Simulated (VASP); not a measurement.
# InP (F-43m) in VASP: notebook, part 2 of 2

VASP 6.6.1. The steps go on from the part before.

**3. Single point, r2SCAN (26.15 Å³/atom)**

This run uses another cell than the first one, of 26.15 Å³/atom.

POSCAR

```
InP
1.0
    0.0000000000      2.9682097528      2.9682097528
    2.9682097528      0.0000000000      2.9682097528
    2.9682097528      2.9682097528      0.0000000000
In P
1 1
Direct
    0.0000000000      0.0000000000      0.0000000000
    0.2500000000      0.2500000000      0.2500000000
```

INCAR.step1

```
SYSTEM = InP
  PREC = Accurate
  ENCUT = 550
  ISMEAR = 0
  SIGMA = 0.05
  LREAL = .FALSE.
  LASPH = .TRUE.
  NELM = 120
  NBANDS = 16
  GGA = PE
  ALGO = Normal
  EDIFF = 1E-5
  LWAVE = .TRUE.
  LCHARG = .FALSE.
  GGA_COMPAT = .FALSE.
```

INCAR.step2

```
SYSTEM = InP
  PREC = Accurate
  ENCUT = 550
  EDIFF = 1E-6
  ISMEAR = 0
  SIGMA = 0.05
  LREAL = .FALSE.
  LASPH = .TRUE.
  NELM = 120
  ALGO = Normal
  ISIF = 2
  LWAVE = .FALSE.
  LCHARG = .TRUE.
  METAGGA = R2SCAN
  LMIXTAU = .TRUE.
  LELF = .TRUE.
  LVHAR = .TRUE.
  NBANDS = 16
  ISTART = 1
  GGA_COMPAT = .FALSE.
```

KPOINTS

```
Automatic mesh
0
G
  14 14 14
  0 0 0
```

Potentials or basis: VASP PAW PBE potentials, release 64 (In_d, P).

Command:

```
$ cat potpaw_PBE.64/In_d/POTCAR potpaw_PBE.64/P/POTCAR > POTCAR
$ cp INCAR.step1 INCAR
$ mpirun -np 1 vasp_std > vasp.out
$ cp INCAR.step2 INCAR
$ mpirun -np 1 vasp_std > vasp.out
```

OUTCAR:

```text
SYSTEM = InP
   PREC = Accurate
   ENCUT = 550
   EDIFF = 1E-6
   ISMEAR = 0
   LREAL = .FALSE.
   LASPH = .TRUE.
   NELM = 120
   ISIF = 2
   METAGGA = R2SCAN
   ISTART = 1

 ion  position               nearest neighbor table
   1  0.000  0.000  0.000-   2 2.57   2 2.57   2 2.57   2 2.57
   2  0.250  0.250  0.250-   1 2.57   1 2.57   1 2.57   1 2.57

  LATTYP: Found a face centered cubic cell.
 ALAT       =     5.9364195056

  Lattice vectors:

 A1 = (   0.0000000000,   2.9682097528,   2.9682097528)
 A2 = (   2.9682097528,   0.0000000000,   2.9682097528)
 A3 = (   2.9682097528,   2.9682097528,   0.0000000000)

Analysis of symmetry for initial positions (statically):
=====================================================================
 Subroutine PRICEL returns:
 Original cell was already a primitive cell.

 Routine SETGRP: Setting up the symmetry group for a
 face centered cubic supercell.

 Subroutine GETGRP returns: Found 24 space group operations
 (whereof 24 operations were pure point group operations)
 out of a pool of 48 trial point group operations.

The static configuration has the point symmetry T_d .

Analysis of symmetry for dynamics (positions and initial velocities):
=====================================================================
 Subroutine PRICEL returns:
 Original cell was already a primitive cell.

 Routine SETGRP: Setting up the symmetry group for a
 face centered cubic supercell.

 Subroutine GETGRP returns: Found 24 space group operations
 (whereof 24 operations were pure point group operations)
 out of a pool of 48 trial point group operations.

The dynamic configuration has the point symmetry T_d .

 Subroutine INISYM returns: Found 24 space group operations
 (whereof 24 operations are pure point group operations),
 and found     1 'primitive' translations

----------------------------------------------------------------------------------------

                                     Primitive cell

[... 104 lines left out ...]
   EFERMI =   0.00;   METHOD = LEGACY
   ISMEAR =     0;   SIGMA  =   0.05  broadening in eV -4-tet -1-fermi 0-gaus
   EFERMI_NEDOS =   21; number of points for ismear=-14 and -15
   IALGO  =     38    algorithm
   IMIX   =      4    mixing-type and parameters
     AMIX     =   0.40;   BMIX     =  1.00
     AMIX_MAG =   1.60;   BMIX_MAG =  1.00
  volume/ion in A,a.u.               =      26.15       176.47
  Fermi-wavevector in a.u.,A,eV,Ry     =   1.147258  2.168003 17.907999  1.316201
  Thomas-Fermi vector in A             =   2.283939
   LORBIT       =      0    0 simple, 1 ext, 2 COOP (PROOUT), +10 PAW based schemes
   METAGGA = R2SCAN    functional components
   LHFCALC =     F    Hartree Fock is set to
   AEXX    =    0.0000 exact exchange contribution
   IVDW    =     0    specifies the selected vdW correction
   LEPSILON=     F    determine dielectric tensor
   LRPA    =     F    only Hartree local field effects (RPA)
 non-spin polarized calculation
 Gauss-broadening in eV      SIGMA  =   0.05
  energy-cutoff  :      550.00
  volume of cell :       52.30
 maximum number of plane-waves:      1552
   NGX = 17   NGY = 17   NGZ = 17

 number of electron      18.0000007 magnetization

 Free energy of the ion-electron system (eV)
  ---------------------------------------------------
  ext. energy  EPLUGINS =         0.00000000
  ---------------------------------------------------
  free energy    TOTEN  =       -32.29665817 eV

  energy without entropy =      -32.29665817  energy(sigma->0) =      -32.29665817

 E-fermi :   4.8441     XC(G=0):  -9.7031

 val. band max:        4.5976001829   @ k =   0.0000   0.0000   0.0000
 cond. band min:       5.5418358795   @ k =   0.0000   0.0000   0.0000
 fundamental gap:      0.9442356966
 Fermi energy:         4.8440858822

 k-point     1 :       0.0000    0.0000    0.0000
  band No.  band energies     occupation
      1      -9.9870      2.00000
      2      -9.9870      2.00000
      3      -9.9870      2.00000
      4      -9.8278      2.00000
      5      -9.8278      2.00000
      6      -7.1387      2.00000
[... 433 lines left out ...]
      3      -9.9500      2.00000
      4      -9.8391      2.00000
      5      -9.8160      2.00000
      6      -6.3403      2.00000
[... 8 lines left out ...]
     15      14.6861      0.00000
     16      15.5698      0.00000

 [... further k-points ...]
[... 5 lines left out ...]
  --------------------------------------------------------------------------------------
  -------------------------------------------------------------------------------------
  Total       -0.3579791     -0.3579791     -0.3579791      0.0000000     -0.0000000     -0.0000000
  in kB      -10.9661579    -10.9661579    -10.9661579      0.0000000     -0.0000000     -0.0000000
  external PRESSURE =     -10.9661579 kB  Pullay stress =       0.0000000 kB

 VOLUME and BASIS-vectors are now :
 -----------------------------------------------------------------------------
  energy-cutoff  :      550.00
  volume of cell :       52.30
      direct lattice vectors                 reciprocal lattice vectors
     0.000000000  2.968209753  2.968209753    -0.168451707  0.168451707  0.168451707
     2.968209753  0.000000000  2.968209753     0.168451707 -0.168451707  0.168451707
     2.968209753  2.968209753  0.000000000     0.168451707  0.168451707 -0.168451707

 POSITION                                       TOTAL-FORCE (eV/Angst)
 -----------------------------------------------------------------------------------
      0.00000      0.00000      0.00000         0.000000      0.000000      0.000000
      1.48410      1.48410      1.48410        -0.000000     -0.000000     -0.000000
 -----------------------------------------------------------------------------------
    total drift:                               -0.000000     -0.000000     -0.000000

  FREE ENERGIE OF THE ION-ELECTRON SYSTEM (eV)
  ---------------------------------------------------
  free  energy   TOTEN  =       -32.2966581661 eV

  energy  without entropy=      -32.2966581661  energy(sigma->0) =      -32.29665817
```

OUTCAR.step1:

```text
SYSTEM = InP
   PREC = Accurate
   ENCUT = 550
   ISMEAR = 0
   LREAL = .FALSE.
   LASPH = .TRUE.
[... 677 lines left out ...]
      0.00000      0.00000      0.00000         0.000000      0.000000      0.000000
      1.48410      1.48410      1.48410        -0.000000     -0.000000     -0.000000
 -----------------------------------------------------------------------------------
    total drift:                               -0.000000     -0.000000     -0.000000

  FREE ENERGIE OF THE ION-ELECTRON SYSTEM (eV)
  ---------------------------------------------------
  free  energy   TOTEN  =        -8.4071025229 eV

  energy  without entropy=       -8.4071025229  energy(sigma->0) =       -8.40710252
```

It took 4 min on 1 thread of Intel Xeon 8481C, shared host; peak memory 0.25 GiB.

Results:

```
Free energy            : -32.2967 eV
Pressure               : -1.1 GPa
Band gap on the k mesh : 0.94 eV
```

Levels at points of the mesh, in eV from the valence-band top:
| k point | band 6 | band 7 | band 8 | band 9 | band 10 | band 11 | band 12 | band 13 |
| --- | --- | --- | --- | --- | --- | --- | --- | --- |
| (0.00, 0.00, 0.00) | -11.74 | 0.00 | 0.00 | 0.00 | 0.94 | 4.44 | 4.44 | 4.44 |
| (0.50, 0.00, 0.00) | -10.06 | -5.67 | -0.95 | -0.95 | 1.76 | 5.15 | 5.15 | 7.46 |
| (0.50, 0.50, 0.00) | -9.42 | -5.71 | -2.28 | -2.28 | 2.07 | 2.54 | 9.63 | 10.05 |

Caveat: the PAW data sets were made with another functional, which shifts forces and pressure a little; spin-orbit coupling is left out, which moves the levels of the heavy elements.

**4. Comparison with measurements**

Step 2. Against the measured gap of InP, 1.4236 eV (direct; 1.6 K; a printed reference work, data compilation), the calculated 0.44 eV is off by -0.99 eV. Spin-orbit coupling on In is left out. The value is that of PBE, without temperature or zero-point motion. Semilocal functionals fall short of measured gaps as a rule.
